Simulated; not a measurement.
**Relaxing Ba3Au**

All numbers below come from DFT PBE, scalar-relativistic, plane waves, PAW. Cutoff 420 eV, Γ-centred k mesh, Gaussian smearing, no spin polarisation in the final step.

A relaxed cell is given with its space group left out.

```
Ba Au
1.0
     6.26570    0.00000    0.00000
    -3.13285    5.42625    0.00000
     0.00000    0.00000   10.41521
Ba Au
6 2
Direct
  0.00000 0.00000 0.25000
  0.00000 0.00000 0.75000
  0.33333 0.66667 0.55426
  0.66667 0.33333 0.05426
  0.33333 0.66667 0.94574
  0.66667 0.33333 0.44574
  0.33333 0.66667 0.25000
  0.66667 0.33333 0.75000
```

Formation energies are uncorrected and refer to the elements' standard structures at the same level.

Question: What space group does it have?

Answer: P6_3/mmc (No. 194). Conventional cell: a = 6.266 Å, c = 10.415 Å. Around Ba on Wyckoff site b (2 atoms of the primitive cell) lie 3 Au at 3.62 Å and 6 Ba at 4.15 Å; Ba on Wyckoff site f (4 atoms of the primitive cell) is coordinated by 1 Au at 3.17 Å; around Au lie 2 Ba at 3.17 Å, 3 Ba at 3.62 Å and 6 Ba at 4.15 Å.

Question: How far does it lie from the elements in energy?

Answer: -0.25 eV/atom.

Question: Is it a metal?

Answer: Yes, bands cross the Fermi level on the 6×6×4 mesh.

The final run used a 6×6×4 mesh on its 8-atom cell and 0.10 eV smearing. The k mesh leaves about 4 meV/atom of noise in metals. Spin–orbit coupling is left out. The cell came from a trial start, so Ba3Au may not exist in this structure.

Cost: 3 runs of about 1.5 core-minutes in all, on Intel Xeon 6975P-C (Granite Rapids) (shared hosts).